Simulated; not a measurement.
Method: DFT PBE, scalar-relativistic, plane waves, PAW. Several structures of In₃AuF₃ from a search were relaxed, and the powder pattern of one of them was computed from 10° to 70° in 2θ (λ = 1.5406 Å).

Cu Kα1 powder pattern (kinematic, no thermal factors).
```tsv
2θ (°)	relative intensity
11.91	13
20.21	37
23.95	2
26.45	100
27.43	5
30.00	30
35.97	15
36.73	13
39.18	42
41.09	3
44.48	10
46.06	42
46.44	2
47.14	6
47.89	39
49.03	5
54.24	9
56.61	14
58.08	1
59.47	6
60.74	2
62.49	1
62.92	5
63.53	8
64.48	9
65.39	6
68.93	2
69.40	4
```

Question: Which structure gives it?
1.

```
In Au F
1.0
     5.18652    0.00000    0.00000
     0.00000    5.18652    0.00000
     0.00000    0.00000    6.13634
In Au F
3 1 3
Cartesian
  2.5933 0.0000 3.7892
  0.0000 2.5933 3.7892
  0.0000 0.0000 0.8121
  2.5933 2.5933 4.4845
  0.0000 0.0000 3.1967
  2.5933 0.0000 1.6717
  0.0000 2.5933 1.6717
```

2.

```
In Au F
1.0
     3.87457   -3.81486    0.00000
     3.87457    3.81486    0.00000
    -0.08870    0.00000    5.46970
In Au F
3 1 3
Direct
  0.95903 0.95903 0.50909
  0.50442 0.04355 0.96175
  0.04355 0.50442 0.96175
  0.00569 0.00569 0.01734
  0.45139 0.45139 0.92898
  0.98795 0.55234 0.56058
  0.55234 0.98795 0.56058
```

3.

```
In Au F
1.0
     4.32691    0.00000    0.00000
     0.00000    4.57820    0.00000
     0.00000    0.00000    7.93078
In Au F
3 1 3
Direct
  0.50000 0.50000 0.28617
  0.50000 0.50000 0.71383
  0.00000 0.00000 0.00000
  0.00000 0.50000 0.50000
  0.50000 0.50000 0.00000
  0.50000 0.00000 0.21838
  0.50000 0.00000 0.78162
```

4.

```
In Au F
1.0
    -2.29735    2.29735    7.42573
     2.29735   -2.29735    7.42573
     2.29735    2.29735   -7.42573
In Au F
3 1 3
Cartesian
  0.0000 0.0000 0.0000
  0.0000 0.0000 5.2026
  0.0000 0.0000 9.6489
  0.0000 2.2973 3.7129
  2.2973 0.0000 1.5841
  2.2973 0.0000 5.8416
  0.0000 0.0000 7.4257
```

Answer: 4. Its strongest line, at 2θ = 26.45°, has d = λ/(2 sin θ) = 3.368 Å and is the (1 0 3) reflection of the conventional I-4m2 cell with a = 4.595 Å, c = 14.851 Å. The others have their strongest lines at 16.3° (Cm); 22.4° (P4mm); 30.6° (Pmmm). In energy it lies 146 meV/atom above the lowest of those shown.

These are computed cells and needn't be stable.

Time and hardware: 4 of the runs behind this (PBE cell relaxation; inputs of 7 atoms) took 6.6 to 11 min of wall time each, on one thread of Arm Neoverse V1. Launch command: `dft run input.yaml --threads 1 --pin off --max-ram 2560MiB --backend cpu --events-out ev --progress --plain --runs-dir out`. The hosts were shared with other jobs. The program was a development build.
